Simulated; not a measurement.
EuS: S vacancy

All numbers are calculated (PBEsol+U (Eu 5 eV), collinear spin, no spin-orbit coupling; PAW set soft_2, 420 eV, k-mesh 3×3×3), not measured.

The relaxed host crystal (Kohn–Sham gap 0.07 eV on this mesh):

```
Eu S
1.0
     0.00000    2.93060    2.93060
     2.93060    0.00000    2.93060
     2.93060    2.93060    0.00000
Eu S
1 1
Cartesian
  2.9306 2.9306 2.9306
  0.0000 0.0000 0.0000
```

Supercell of 16 atoms, rows of the matrix [[0,-2,2],[0,0,2],[-2,0,2]] times the cell vectors; S vacancy at (0.000, 0.000, 0.000) in fractions of the cell above. Atoms are relaxed at the host's cell, from a start shaken by 0.03 Å near the defect. The cell loses 1 of its 8 S, so this is a heavily defective crystal.

Distances from the empty S site (Å), by shell of the perfect crystal:

```csv
shell,perfect crystal,"relaxed, charge 0"
6 Eu,2.93,2.98
```

```
charge  moment of the cell (μB)  gap of the cell on the mesh (eV)
     0                    57.70                              0.00
```

The host's gap is narrow at this level, and the cell is left with a partly filled band, so the electrons or holes that the defect brings lie in a band of the host and aren't shown to be bound to it. At charge 0 the unpaired electrons sit on atoms with moments (μB): 8 Eu of 6.87.

No formation energy is given, since the neutral cell holds a carrier in a band.

Caveats: bands were filled unevenly over the k points at some point of the run; open f or d shells may hold a state above the lowest; small supercell, so energies and levels can be off by tenths of an eV; one random start near the defect, so other minima are possible.

Removing neutral sulfur leaves behind the electron pair that S²⁻ had held. The Eu moments of 6.87 μB still indicate Eu²⁺ with a half-filled 4f shell, so these electrons have not entered the f shell. The cell moment of 57.70 μB exceeds the sum of the atomic moments, which suggests that the added electrons are mostly spin-parallel to 4f and occupy diffuse Eu 5d/6s states, possibly with weight in the empty site. Intra-atomic 4f–5d exchange favours this alignment by lowering the majority-spin conduction states.

The neighbouring Eu ions move slightly outward, from 2.93 to 2.98 Å, as expected when cations lose the attraction of the central anion and the remaining electrons screen their repulsion only partly.

EuS is a well-established semiconductor with a much wider gap than the 0.07 eV found here. The likely cause is a 4f–5d separation that is too small with this functional and U. The metallic character of the defective cell is therefore weak evidence against an electron-trapping vacancy in real EuS.

Wall time of the runs, where recorded: PBEsol+U cell relaxation (2 atoms), 5.4 s; PBEsol+U single point (16 atoms), 9.6 s; PBEsol+U relaxation (15 atoms), 3.1 min. They ran on 8 threads of Arm Neoverse V2. Launch command: `dft run input.yaml --threads 8 --pin off --max-ram 14336MiB --backend cpu --events-out ev --progress --plain --runs-dir out`. Each time covers all that its run computed. The machines were shared with other jobs. The program was a development build.
